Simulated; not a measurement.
The cell is InBAs2, ordered on the zincblende lattice (Pmn2_1) with 8 atoms a cell; cell and atoms were relaxed with r2SCAN. It is orthorhombic, Pmn2_1 (No. 31); a = 3.773 Å, b = 7.847 Å, c = 5.415 Å in the conventional setting, 20.04 Å³ an atom. B is surrounded by 4 As at 2.08–2.22 Å; As is surrounded by 3 B at 2.11–2.22 Å and 1 In at 2.63 Å; In is surrounded by 4 As at 2.57–2.63 Å; As is surrounded by 1 B at 2.08 Å and 3 In at 2.57–2.62 Å.

```
B As In
1.0
     3.77301    0.00000    0.00000
     0.00000    7.84720    0.00000
     0.00000    0.00000    5.41512
B As In
2 4 2
Direct
  0.00000 0.59832 0.01214
  0.50000 0.40168 0.51214
  0.50000 0.58657 0.79565
  0.00000 0.41343 0.29565
  0.50000 0.16581 0.68626
  0.00000 0.83419 0.18626
  0.00000 0.14410 0.00594
  0.50000 0.85590 0.50594
```

The questions ask for values computed with an electronic-structure code on this geometry. No magnetic order and no zero-point or thermal motion; the cell was built from a prototype and may be hypothetical.

Question: What gap does r2SCAN give, and where are the band edges?

Answer: The r2SCAN gap is indirect, 0.069 eV (Y to Γ), below the direct gap of 0.071 eV at Γ. (This is within a few times the smearing of 0.02 eV, so the filling near the edges can be smeared.) Least and direct gap differ so little that the kind isn't settled.

Question: How does the gap change from r2SCAN to PBE (8×4×6)?

Answer: With PBE the bands overlap by 0.13 eV (counted from 1, band 46 peaks at Y and band 47 bottoms out at Γ–Z (0.30 of the way from Γ)): no gap.

Question: Estimate the gap with PBE+SOC on 8×4×6.

Answer: With PBE+SOC the bands overlap by 0.12 eV (counted from 1, band 92 peaks at Y–Γ (0.50 of the way from Y) and band 93 bottoms out at Γ–Z (0.30 of the way from Γ)): no gap. Spin-orbit coupling itself accounts for +0.005 eV.

Question: Estimate the gap with HSE06 on 4×2×4.

Answer: With HSE06 the valence top lies at Y and the conduction bottom at Γ, 0.395 eV higher; the smallest vertical gap, at Γ, is 0.398 eV. Least and direct gap differ so little that the kind isn't settled. The gap differs by +0.33 eV from r2SCAN's.

Only the levels marked +SOC include spin-orbit coupling.

Overlapping bands make a metal at that level, for which these meshes are coarse; small forces, stresses and energy differences are uncertain. A small overlap in a semilocal functional can be an artefact that a hybrid or GW lifts.

The meshes of the hybrids are coarse, so their gaps aren't converged to the digits shown.

Gaps under 0.1 eV (r2SCAN) can't be told from a closed one: the bands may be in normal order or already inverted, which a gap's size doesn't show.

Run times: 6 timed runs behind this (inputs of 8 atoms) needed 26 s to 2.2 min of wall time each (median 64 s), on 4 threads of Arm Neoverse V2. Among them: PBE band structure, 26 s; r2SCAN single point, 31 s; PBE relaxation, 53 s; r2SCAN relaxation, 75 s; HSE06 single point, 2.2 min. Launch command: `dft run input.yaml --threads 4 --pin off --max-ram 6451MiB --backend cpu --events-out ev --progress --plain --runs-dir out`. Each time covers all that its run computed. The hosts were shared with other jobs. The program was a development build.
